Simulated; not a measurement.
All numbers below come from an electronic-structure code, DFT PBE, scalar-relativistic, plane waves, PAW. The screen uses 420 eV, coarse Γ-centred meshes (up to 0.6 Å⁻¹ on the start cell), Gaussian smearing of 0.2 eV, tolerances of 0.08 eV/Å and 0.8 GPa and 16 steps at most, with the symmetry of each start kept. No spin polarisation. Energies are free energies per atom, good to about 0.1 eV/atom between metallic cells, end volumes are rough, and groups of ends are read at 0.1 Å.

Two unrelaxed guesses for Sn5As3:

A.

```yaml
crystal:
  lattice:
    - [7.70093, 0.00000, 0.00000]
    - [-3.85047, 6.66920, 0.00000]
    - [0.00000, 0.00000, 4.27906]
  atoms:
    - { symbol: Sn, position: [0.22931, 0.00000, 0.00000] }
    - { symbol: Sn, position: [0.00000, 0.22931, 0.00000] }
    - { symbol: Sn, position: [0.77069, 0.77069, 0.00000] }
    - { symbol: Sn, position: [0.33333, 0.66667, 0.00000] }
    - { symbol: Sn, position: [0.66667, 0.33333, 0.00000] }
    - { symbol: As, position: [0.64530, 0.00000, 0.50000] }
    - { symbol: As, position: [0.00000, 0.64530, 0.50000] }
    - { symbol: As, position: [0.35470, 0.35470, 0.50000] }
```

B.

```yaml
crystal:
  lattice:
    - [7.81620, 0.00000, 0.00000]
    - [-3.90810, 6.76902, 0.00000]
    - [0.00000, 0.00000, 4.79512]
  atoms:
    - { symbol: Sn, position: [0.66667, 0.33333, 0.50000] }
    - { symbol: Sn, position: [0.33333, 0.66667, 0.50000] }
    - { symbol: Sn, position: [0.00000, 0.31773, 0.50000] }
    - { symbol: Sn, position: [0.31773, 0.00000, 0.50000] }
    - { symbol: Sn, position: [0.68227, 0.68227, 0.50000] }
    - { symbol: As, position: [0.00000, 0.66407, 0.00000] }
    - { symbol: As, position: [0.33593, 0.33593, 0.00000] }
    - { symbol: As, position: [0.66407, 0.00000, 0.00000] }
```

Question: Which is lower as given, and which after relaxing?

Answer: As given, A is lower by 0.53 eV/atom. Relaxed, both fall into the same structure. A goes from P-62m at 27.5 Å³/atom to P-62m at 25.9 Å³/atom and gains 0.07 eV/atom. B goes from P-62m at 31.7 Å³/atom to P-62m at 26.0 Å³/atom and gains 0.60 eV/atom. The closest pair in A goes from Sn–Sn at 3.05 Å to Sn–As at 3.04 Å. The closest pair in B goes from Sn–Sn at 2.67 Å to Sn–As at 3.03 Å. At the end, in A: Sn on a site of symmetry m2m has 4 As at 3.04 Å and 4 Sn at 3.07–3.10 Å; Sn on a site of symmetry -6 has 3 Sn at 3.10 Å and 6 As at 3.25 Å; As has 4 Sn at 3.04 Å and 4 Sn at 3.25 Å.

Timing: of two of the runs behind this (PBE cell relaxation; inputs of 8 atoms), the shorter took 41 s of wall time and the longer 74 s, on one thread of Intel Xeon 6975P-C (Granite Rapids). Launch command: `dft run input.yaml --threads 1 --pin off --max-ram 2560MiB --backend cpu --events-out ev --progress --plain --runs-dir out`. The hosts were shared, and the program was a development build.
